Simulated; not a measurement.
Theory: DFT PBE, scalar-relativistic, plane waves, PAW. Settings: cutoff 420 eV, Γ-centred meshes spaced at most about 0.3 Å⁻¹, and about 0.25 Å⁻¹ or finer for metals (2π included), Gaussian smearing. No spin polarisation.

All energies are static (0 K, no zero-point motion).

Task: Order these relaxed structures of Ta3TiSi8 by energy, lowest first, with the energy over the lowest of them.
A.

```
Ti Ta Si
1.0
     7.17050    0.00000    0.00000
     0.00000    1.78045    7.02039
     0.00000   -1.78045    7.02039
Ti Ta Si
1 3 8
Direct
  0.00000 0.10693 0.10693
  0.25020 0.89101 0.89101
  0.74980 0.89101 0.89101
  0.50000 0.10837 0.10837
  0.24720 0.56067 0.56067
  0.75280 0.56067 0.56067
  0.00000 0.44454 0.44454
  0.50000 0.44348 0.44348
  0.24724 0.24816 0.24816
  0.75276 0.24816 0.24816
  0.00000 0.74668 0.74668
  0.50000 0.75031 0.75031
```

B.

```
Ti Ta Si
1.0
     4.19381   -4.34069    0.00000
     4.19381    4.34069    0.00000
     0.00000    0.00000    4.79908
Ti Ta Si
1 3 8
Cartesian
  0.0000 0.0000 2.3995
  4.1938 0.0000 0.0000
  2.0969 2.1703 3.6104
  2.0969 -2.1703 1.1887
  2.8944 0.0000 2.3995
  7.1259 0.0000 0.0000
  5.4932 0.0000 2.3995
  1.2617 0.0000 0.0000
  4.9827 -2.1877 1.2199
  4.9827 2.1877 3.5792
  3.4050 2.1877 1.2199
  3.4050 -2.1877 3.5792
```

Result: B (0 meV/atom), A (139 meV/atom). Forms: B C222; A Amm2. Counting Si atoms around Ta and Ti (those within 1.25 times the shortest such distance or 1.15 times the sum of covalent radii, 1.27 where that leaves under three; a plus sign parts nearer from farther groups): B has Ta 10, Ti 10; A has Ta 8+2, Ti 10. B holds Si–Si bonds in all directions (shortest 2.52 Å); A holds Si–Si nets (shortest 2.41 Å). Both come from invented guesses.

These runs have no spin–orbit coupling, which can matter for Ta. Cells relaxed within their symmetry can be saddle points. Some candidate types were left out of the draw beforehand, so a known form may be missing.
